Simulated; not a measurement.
## Si (Fd-3m) at 4 levels of theory

One geometry, relaxed with PBE; plane waves with PAW potentials, scalar-relativistic. No spin polarisation. Gaps are the least over mesh and band path; pressure is positive in compression, and isn't given for hybrids.

```cif
data_structure
_symmetry_space_group_name_H-M 'Fd-3m:1'
_symmetry_Int_Tables_number 227
_cell_length_a 5.4707
_cell_length_b 5.4707
_cell_length_c 5.4707
_cell_angle_alpha 90.000
_cell_angle_beta 90.000
_cell_angle_gamma 90.000
_cell_volume 163.73
loop_
_atom_site_label
_atom_site_type_symbol
_atom_site_symmetry_multiplicity
_atom_site_Wyckoff_symbol
_atom_site_fract_x
_atom_site_fract_y
_atom_site_fract_z
_atom_site_occupancy
Si1 Si 8 b 0.25000 0.75000 0.25000 1
```

| level | cutoff (eV) | k mesh | gap (eV) | pressure (GPa) |
| --- | --- | --- | --- | --- |
| PBE | 420 | 8×8×8 | 0.61 | 0.0 |

What comes out on the same cell with r2SCAN, HSE06, LDA?

| level | cutoff (eV) | k mesh | gap (eV) | pressure (GPa) |
| --- | --- | --- | --- | --- |
| r2SCAN | 500 | 8×8×8 | 0.80 | -1.4 |
| HSE06 | 420 | 8×8×8 | 1.21 | - |
| LDA | 420 | 8×8×8 | 0.51 | -3.4 |

The cell was relaxed from a distorted copy of a database structure.

Wall time of the runs with 2 atoms in the input, where recorded: PBE cell relaxation, 2 s; PBE single point, 25 s; LDA single point, 26 s; r2SCAN single point, 27 s; HSE06 single point, 49 s. They ran on one thread of Intel Xeon Platinum 8488C (Sapphire Rapids). The times give a sense of scale, and aren't a controlled comparison. The hosts were shared, and the program was a development build.
